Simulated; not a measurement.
MgBr2 built on the fluorite prototype, relaxed with r2SCAN, was run in a plane-wave code under altered settings. All numbers are computed, without spin polarisation but where a row says otherwise.

```xyz
3
Lattice="0.0000 3.4013 3.4013 3.4013 0.0000 3.4013 3.4013 3.4013 0.0000" Properties=species:S:1:pos:R:3 pbc="T T T"
Mg    0.0000    0.0000    0.0000
Br    1.7007    1.7007    1.7007
Br    5.1020    5.1020    5.1020
```

The base run's other keys:
```yaml
kpoints:
  mp_grid: { grid: [4, 4, 4] }
hamiltonian:
  xc: hse06
scf:
  occupations: { method: fixed }
  n_extra_bands: 4
```

It takes 11 iterations with 1471 plane waves at 420 eV and 8 k points, and leaves a mean stress of -0.24 GPa. The gap over this mesh is 2.839 eV.

Outcomes, with energy and stress as changes against the base:
```csv
setting,outcome,ΔF (meV/atom),Δ mean stress (GPa),gap on the mesh (eV),iterations
"PBE hybrid, exx coeff 1.5, omega 0.5 1/Å",refused,–,–,–,–
"PBE hybrid, exx coeff 0.15, unscreened",converged,–,+0.4,2.811,10
scf.exx.singularity: none,converged,0.0,0.0,2.839,11
"PBE hybrid, exx coeff 0.35, omega 0.1 1/Å",converged,–,-0.4,3.736,16
scf.n_extra_bands: 0,converged,0.0,0.0,2.839,11
scf.mixing.beta: 0.005,converged,0.0,0.0,2.838,22
```
A dash marks a value that wasn't obtained or can't be compared. Stress is positive in compression.

- PBE hybrid, exx coeff 1.5, omega 0.5 1/Å. The program doesn't start. Error: invalid value for `hamiltonian.xc.exx.coeff`: must be finite and in (0, 1]; got 1.5
- PBE hybrid, exx coeff 0.15, unscreened. That is 15 % exact exchange, at all ranges, against HSE06's 25 % screened at 0.208 1/Å. The mean stress moves by +0.4 GPa and the gap on the mesh by -0.028 eV (to 2.811). Totals of different functionals aren't comparable.
- PBE hybrid, exx coeff 0.35, omega 0.1 1/Å. That is 35 % exact exchange, screened with ω = 0.1 1/Å, against HSE06's 25 % screened at 0.208 1/Å. The mean stress moves by -0.4 GPa and the gap on the mesh by +0.897 eV (to 3.736). Totals of different functionals aren't comparable. The program warns that on this mesh the truncation of the exchange isn't bounded, so part of the change can be an error of the mesh.

Within 1 meV an atom, 0.1 GPa and 0.005 eV of the base stay: scf.exx.singularity: none; scf.n_extra_bands: 0; scf.mixing.beta: 0.005.

Spin-orbit coupling is left out.

The stress of a hybrid is loosely converged in these runs.

The meshes of the hybrids are coarse, so their gaps aren't converged to the digits shown.

Run times: 6 of the runs behind this (inputs of 3 atoms) took 5.9 to 7 s of wall time each (median 6.4 s), on 4 threads (processor not recorded). For example: HSE06 single point, 6.3 s. Launch command: `dft run input.yaml --threads 4 --pin off --max-ram 3686MiB --backend cpu --events-out ev --progress --plain --runs-dir out`. The program was a development build.
